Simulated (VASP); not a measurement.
The system is NaHg.

```xyz
2
Lattice="3.9429 0.0000 0.0000 0.0000 3.9429 0.0000 0.0000 0.0000 3.6126" Properties=species:S:1:pos:R:3 pbc="T T T"
Na    0.0000    0.0000    0.0000
Hg    1.9714    1.9714    0.0000
```

The cell was built by a generator and needn't be a form met in nature.

* Program: VASP 6.6.1
* Task: relaxation of cell and atoms
* Functional: PBE
* Potentials or basis: VASP PAW PBE potentials, release 54 (Na_pv, Hg)
* Cutoff: 600 eV
* k mesh: 7 × 7 × 7
* Occupations: fermi-dirac, width 0.05 eV
* Spin: no spin polarisation

At the start: pressure 4.5 GPa; volume 28.08 Å³/atom.

How do energy, volume and symmetry change on relaxing?

Over 9 steps the energy falls by 173.5 meV/atom and the volume is 30.75 Å³/atom (+9.5 %); space group P4/mmm (No. 123, to 0.05 Å).

Step by step:
| step | energy change (eV) | largest force (eV/Å) | pressure (GPa) | volume (Å³) |
| --- | --- | --- | --- | --- |
| 1 | 0.0000 | 0.0000 | 4.52 | 56.16 |
| 2 | -0.2464 | 0.0000 | 0.92 | 62.70 |
| 3 | -0.2975 | 0.0000 | -0.18 | 66.46 |
| 4 | -0.2827 | 0.0000 | -1.38 | 74.14 |
| 5 | -0.3069 | 0.0000 | -0.80 | 69.54 |
| 6 | -0.3071 | 0.0000 | -0.76 | 69.07 |
| 7 | -0.3213 | 0.0000 | -0.63 | 67.52 |
| 8 | -0.3456 | 0.0000 | -0.21 | 62.86 |
| 9 | -0.3471 | 0.0000 | -0.08 | 61.50 |

Final structure:
```cif
data_structure
_symmetry_space_group_name_H-M 'P 1'
_symmetry_Int_Tables_number 1
_cell_length_a 4.4524
_cell_length_b 4.4524
_cell_length_c 3.1025
_cell_angle_alpha 90.000
_cell_angle_beta 90.000
_cell_angle_gamma 90.000
_cell_volume 61.50
loop_
_atom_site_label
_atom_site_type_symbol
_atom_site_fract_x
_atom_site_fract_y
_atom_site_fract_z
_atom_site_occupancy
Na1 Na 0.00000 0.00000 0.00000 1
Hg1 Hg 0.50000 0.50000 0.00000 1
```

Run time: the PBE cell relaxation behind this (2 atoms in its input) took 2.2 min of wall time on one MPI rank of Intel Xeon Platinum 8375C (Ice Lake). Launch command: `mpirun -np 1 vasp_std > vasp.out`. The host was shared with other jobs, which can slow a run.
